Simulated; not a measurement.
## Al3BSb2 polymorphs, one row open

These are results of DFT PBE, scalar-relativistic, plane waves, PAW, not measurements. All cells share a 420 eV cutoff and Γ-centred k meshes spaced about 0.3 Å⁻¹ or finer (0.25 for metals, 2π included). No spin polarisation.

All energies are static (0 K, no zero-point motion). Rows are sorted by volume; energies count from the lowest form computed. Coordination counts B or Sb atoms around Al (for each partner element, those within 1.25 times its shortest distance or 1.15 times the sum of covalent radii, where it is the nearest in units of that sum or under 1.3; a plus sign parts groups by distance over the sum of covalent radii; a slash parts the counts of unlike sites).

| row | form | source | atoms | coordination | V (Å³/atom) | gap on mesh (eV) | ΔE (meV/atom) |
| --- | --- | --- | --- | --- | --- | --- | --- |
| 1 | P-3m1 | invented | 6 | Al 6 | 19.1 | 0 | 95 |
| 2 | Cm | invented | 6 | Al 3+1/4 | 21.0 | 0 | ? |
| 3 | Cmmm | invented | 6 | Al 2/4 | 21.6 | 0 | 0 |
| 4 | Imm2 | invented | 6 | Al 4 | 22.9 | 0 | 85 |
| 5 | Cmc2_1 | invented | 12 | Al 4 | 23.4 | 0 | 123 |
| 6 | I-4m2 | invented | 6 | Al 4 | 23.6 | 0 | 151 |

The cell of row 2:

```xyz
6
Lattice="5.7832 -1.9026 0.0000 5.7832 1.9026 0.0000 -4.0515 0.0000 5.7253" Properties=species:S:1:pos:R:3 pbc="T T T"
Al    8.9135    0.0000    3.1616
Al    6.0789    0.0000    3.5067
Al    1.3574    0.0000    1.8834
B    -0.5121    0.0000    3.1899
Sb    2.7592    0.0000    5.5241
Sb   -0.1040    0.0000    5.6356
```

Question: How far above the lowest form does the open row lie?

Answer: 186 meV/atom, which puts it above row 6, the highest in the table. Counting B or Sb atoms around Al, row 2 has Al 3+1/4 and the lowest form (row 3) has Al 2/4. Row 2 holds Sb–Sb pairs (shortest 2.87 Å); in the lowest form (row 3) the shortest Sb–Sb distance is 3.29 Å, near bonding range too.

An observed structure of this formula, if there is one, may be missing.

Weakly bound directions are ill-defined at this level, which has no dispersion term (Cmmm), and this can change margins and order among such cells. Spin–orbit coupling, which can matter for Sb, is left out. Even the lowest of the cells shown lies +0.07 eV/atom against the elements. Cells relaxed within their symmetry can be saddle points. Some structure types and database cells were kept out of the candidates from the start, so a known form may be missing.

Timing: 12 of the runs behind this (inputs of 6 to 12 atoms; 1 unconverged or failed) lasted 8.6 s to 5.9 min of wall time each (median 26 s), on one thread of AMD EPYC 9R45 (Zen 5). Launch command: `dft run input.yaml --threads 1 --pin off --max-ram 2560MiB --backend cpu --events-out ev --progress --plain --runs-dir out`. The hosts were shared, so the times are rough. The program was a development build.
